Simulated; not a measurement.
Theory: DFT PBE, scalar-relativistic, plane waves, PAW. All cells share a 420 eV cutoff and Γ-centred k meshes spaced at most about 0.3 Å⁻¹ (about 0.25 or finer for metals, 2π included). No spin polarisation.

These are static total energies at zero pressure.

Question: Order these relaxed structures of LaSi₃S₃ by energy, lowest first, with the energy over the lowest of them.
A.

```cif
data_structure
_symmetry_space_group_name_H-M 'R3m:H'
_symmetry_Int_Tables_number 160
_cell_length_a 8.2314
_cell_length_b 8.2314
_cell_length_c 7.1605
_cell_angle_alpha 90.000
_cell_angle_beta 90.000
_cell_angle_gamma 120.000
_cell_volume 420.16
loop_
_atom_site_label
_atom_site_type_symbol
_atom_site_symmetry_multiplicity
_atom_site_Wyckoff_symbol
_atom_site_fract_x
_atom_site_fract_y
_atom_site_fract_z
_atom_site_occupancy
La1 La 3 a 0.00000 0.00000 0.59735 1
Si1 Si 9 b 0.88495 0.11505 0.23499 1
S1 S 9 b 0.60103 0.80052 0.59556 1
```

B.

```cif
data_structure
_symmetry_space_group_name_H-M 'R-3m:H'
_symmetry_Int_Tables_number 166
_cell_length_a 5.2708
_cell_length_b 5.2708
_cell_length_c 17.2735
_cell_angle_alpha 90.000
_cell_angle_beta 90.000
_cell_angle_gamma 120.000
_cell_volume 415.59
loop_
_atom_site_label
_atom_site_type_symbol
_atom_site_symmetry_multiplicity
_atom_site_Wyckoff_symbol
_atom_site_fract_x
_atom_site_fract_y
_atom_site_fract_z
_atom_site_occupancy
La1 La 3 b 0.66667 0.33333 0.83333 1
Si1 Si 9 e 0.50000 0.00000 0.00000 1
S1 S 6 c 0.00000 0.00000 0.78472 1
S2 S 3 a 0.00000 0.00000 0.00000 1
```

C.

```cif
data_structure
_symmetry_space_group_name_H-M 'P1'
_symmetry_Int_Tables_number 1
_cell_length_a 5.4285
_cell_length_b 5.6367
_cell_length_c 5.8216
_cell_angle_alpha 112.793
_cell_angle_beta 92.290
_cell_angle_gamma 110.895
_cell_volume 150.11
loop_
_atom_site_label
_atom_site_type_symbol
_atom_site_symmetry_multiplicity
_atom_site_Wyckoff_symbol
_atom_site_fract_x
_atom_site_fract_y
_atom_site_fract_z
_atom_site_occupancy
La1 La 1 a 0.41079 0.42236 0.33122 1
Si1 Si 1 a 0.81246 0.07806 0.61007 1
Si2 Si 1 a 0.57856 0.77332 0.91530 1
Si3 Si 1 a 0.80731 0.49320 0.94261 1
S1 S 1 a 0.82649 0.20026 0.25418 1
S2 S 1 a 0.23949 0.77742 0.12982 1
S3 S 1 a 0.23591 0.16638 0.72779 1
```

Answer: C (0 meV/atom), A (140 meV/atom), B (243 meV/atom). Forms: C P1; A R3m; B R-3m. C holds Si–Si units of three or more atoms (shortest 2.37 Å) (bonds between like non-metal atoms; other contacts aren't counted). Origin: A and B, invented; C, invented, then shaken at random and relaxed again.

In P1, R3m, R-3m an odd number of electrons in the primitive cell allows no gap without spin; a larger cell or a magnetic state could open one. A magnetic state wasn't ruled out in cells without spin, among them P1, R3m, R-3m. Cells relaxed within their symmetry can be saddle points. Some structure types and database cells were kept out of the candidates from the start, so a known form may be missing.
